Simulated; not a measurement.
**6 guesses for Ga2Te2O and where they end**

Method: DFT PBE, scalar-relativistic, plane waves, PAW. All cells share a 420 eV cutoff and Γ-centred k meshes spaced at most about 0.3 Å⁻¹ (about 0.25 or finer for metals, 2π included). No spin polarisation in the final relaxations.

Each guess was relaxed in cell and atoms at zero pressure, within the symmetry of its start. Temperature and zero-point effects are left out. Coordination counts O or Te atoms around Ga (for each partner element, those within 1.25 times its shortest distance or 1.15 times the sum of covalent radii, where it is the nearest in units of that sum or under 1.3; a plus sign parts groups by distance over the sum of covalent radii; the shortest distance is added where it exceeds 1.18 times the sum of covalent radii).

```tsv
guess	made from	start group	V start (Å³/atom)	end group	V end (Å³/atom)	coordination at the end	gap on mesh (eV)	E over the lowest end (meV/atom)
1	La2Ni2I type	P-6m2	23.6	P-6m2	22.1	Ga 6 from 3.2 Å	0	548
2	random cell	P6/mmm	27.8	P6/mmm	31.2	Ga 1+6	0	0
3	random cell	P6/mmm	28.2	P6/mmm	29.2	Ga 6 from 3.2 Å	0	168
4	random cell	P6/mmm	17.4	?	?	?	?	?
5	LaNi2Sn2 type	I4/mmm	22.1	I4/mmm	22.9	Ga 4	0	507
6	YbZn2Sb2 type	P-3m1	26.4	P-3m1	21.5	Ga 3+1	0	236
```

Guess 4 as it starts:

Space group P6/mmm (No. 191). a = 4.092 Å, b = 4.092 Å, c = 5.998 Å, α = 90.00°, β = 90.00°, γ = 120.00°
```json
{"atom": "Ga", "site": "2e", "symmetry": "6mm", "x": "0.0000", "y": "0.0000", "z": "0.3884"}
{"atom": "Te", "site": "2d", "symmetry": "-6m2", "x": "0.3333", "y": "0.6667", "z": "0.5000"}
{"atom": "O", "site": "1b", "symmetry": "6/mmm", "x": "0.0000", "y": "0.0000", "z": "0.5000"}
```

Q: Predict the end of this guess and its energy over the lowest end.

A: It ends in space group P6/mmm (No. 191), with a = 5.280 Å, c = 8.399 Å, 40.6 Å³/atom and no gap. It lies 123 meV/atom over the lowest end, above guess 2 and below guess 3. Counting O or Te atoms around Ga, this end has Ga 1 and the lowest (guess 2) has Ga 1+6.

```
Ga Te O
1.0
     5.28031    0.00000    0.00000
    -2.64016    4.57289    0.00000
     0.00000    0.00000    8.39943
Ga Te O
2 2 1
Direct
  0.00000 0.00000 0.27056
  0.00000 0.00000 0.72944
  0.33333 0.66667 0.50000
  0.66667 0.33333 0.50000
  0.00000 0.00000 0.50000
```

The zero of energy is the elements' standard structures at the same level (O₂ as a molecule); no fitted shifts are applied.

Q: Is the lowest end bound against the elements?

A: Yes: its formation energy is −0.20 eV/atom. A negative formation energy is needed for stability but isn't enough: competing phases decide.

Weakly bound directions are ill-defined at this level, which has no dispersion term (P6/mmm at 31.2 Å³/atom, P6/mmm at 40.6 Å³/atom), and this can change margins and order among such cells. Spin–orbit coupling, which can matter for Te, is left out. The zero gap of P6/mmm at 40.6 Å³/atom, P-3m1 may come from the functional, which often closes small gaps, or the cell may be a true semimetal. The reference form of Te is held partly by dispersion forces, which this level lacks. Cells relaxed within their symmetry can be saddle points. A lower structure may well exist outside this small set. Some types were kept out of the candidates beforehand, so the set may lack a known form.

Timing: 6 of the runs behind this (PBE cell relaxation; inputs of 5 atoms) took 3.1 to 6.9 min of wall time each (median 4.8 min), on one thread of Arm Neoverse V1. Launch command: `dft run input.yaml --threads 1 --pin off --max-ram 2560MiB --backend cpu --events-out ev --progress --plain --runs-dir out`. The hosts were shared with other jobs. The program was a development build.
